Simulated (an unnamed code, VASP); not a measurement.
**AgI: VASP beside the unnamed code**

```
Ag I
1.0
     0.00000    3.06255    3.06255
     3.06255    0.00000    3.06255
     3.06255    3.06255    0.00000
Ag I
1 1
Direct
  0.00000 0.00000 0.00000
  0.50000 0.50000 0.50000
```

Alike in both runs: task single point; functional r2SCAN; k mesh 6 × 6 × 6; no spin polarisation.

|  | VASP | unnamed code |
| --- | --- | --- |
| version | VASP 6.6.1 | unnamed code |
| potentials or method | VASP PAW PBE potentials, release 64 (Ag, I) | plane waves |
| plane-wave cutoff (eV) | 520 | 500 |
| occupations | methfessel-paxton of order 1, width 0.05 eV | cold, width 0.05 eV |
| valence electrons in the cell | 18 | 36 |

```csv
,VASP,unnamed code,unnamed code less VASP
gap on the k mesh at the Fermi level (eV),1.15,1.19,+0.040
pressure (GPa),0.0,0.0,+0.07
```

The two sets of potentials don't hold the same shells in valence.

Caveats: the PAW data sets were made with another functional, which shifts forces and pressure a little (VASP); spin-orbit coupling is left out, which moves the levels of the heavy elements. A k mesh can miss the band edges. r2SCAN opens gaps a little over a GGA but as a rule still falls short of measured ones.

Time and hardware:

- unnamed code: 3.8 s of wall time on 4 threads (processor not recorded), started by `dft run input.yaml --threads 4 --pin off --max-ram 3686MiB --backend cpu --events-out ev --progress --plain --runs-dir out`.

Each run was timed once on a host shared with other jobs, which can slow it. A run may also have computed things that aren't shown. The unnamed code was a development build. These times show the scale of the cost.
